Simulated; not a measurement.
# Cs2PdC2 with different potentials

System: Cs₂PdC₂ (parent space group No. 164, strained and rattled), 5 atoms in the cell.

```yaml
crystal:
  lattice:
    - [0.05561, 0.04872, 5.01927]
    - [5.57995, 0.01551, 0.06000]
    - [-2.77655, 4.86882, 0.01552]
  atoms:
    - { symbol: Cs, position: [0.10661, 0.74191, 0.49441] }
    - { symbol: Cs, position: [0.54409, 0.10084, 0.17836] }
    - { symbol: Pd, position: [0.80873, 0.44659, 0.83766] }
    - { symbol: C, position: [0.45284, 0.44055, 0.85457] }
    - { symbol: C, position: [0.19799, 0.40997, 0.81527] }
```
Lattice in Å, positions in fractions of it.

All runs use HSE06; k-mesh 2×2×2 Γ-centred; Fermi–Dirac smearing of 0.15 eV; no spin polarisation; no spin–orbit coupling. Exact exchange at q = 0 is regularized (HFRCUT = 0 in VASP). The unnamed code's pressures include its basis correction. The all-electron reference is a plane-wave run on PAW datasets generated for this crystal and functional, not LAPW.

```
                          run  pressure (GPa)  Fz on C4 (eV/Å)
  unnamed-code PAW hard set, 700 eV            5.50           -7.993
Unnamed-code PAW soft set 1, 420 eV            5.55           -8.034
 the unnamed code hand-made PAW, 820 eV            5.52           -7.982
```

(1) What does the all-electron calculation give for these quantities?

Results:

(1) Unnamed-code all-electron PAW datasets made for this crystal, inner shells by Dirac's equation, 760 eV: pressure 5.50 GPa, Fz on C4 -8.004 eV/Å. All forces:

| atom | Fx (eV/Å) | Fy (eV/Å) | Fz (eV/Å) |
| --- | --- | --- | --- |
| Cs1 | 0.210 | 0.042 | -0.076 |
| Cs2 | -0.043 | -0.037 | 0.036 |
| Pd3 | -0.023 | 0.002 | 3.056 |
| C4 | -0.270 | -0.532 | -8.004 |
| C5 | 0.126 | 0.524 | 4.989 |

The k-mesh is coarse, so these values belong to this mesh and can lie far from the converged ones. Potentials made with PBE were used with another functional (at least in: unnamed-code PAW hard set, 700 eV).
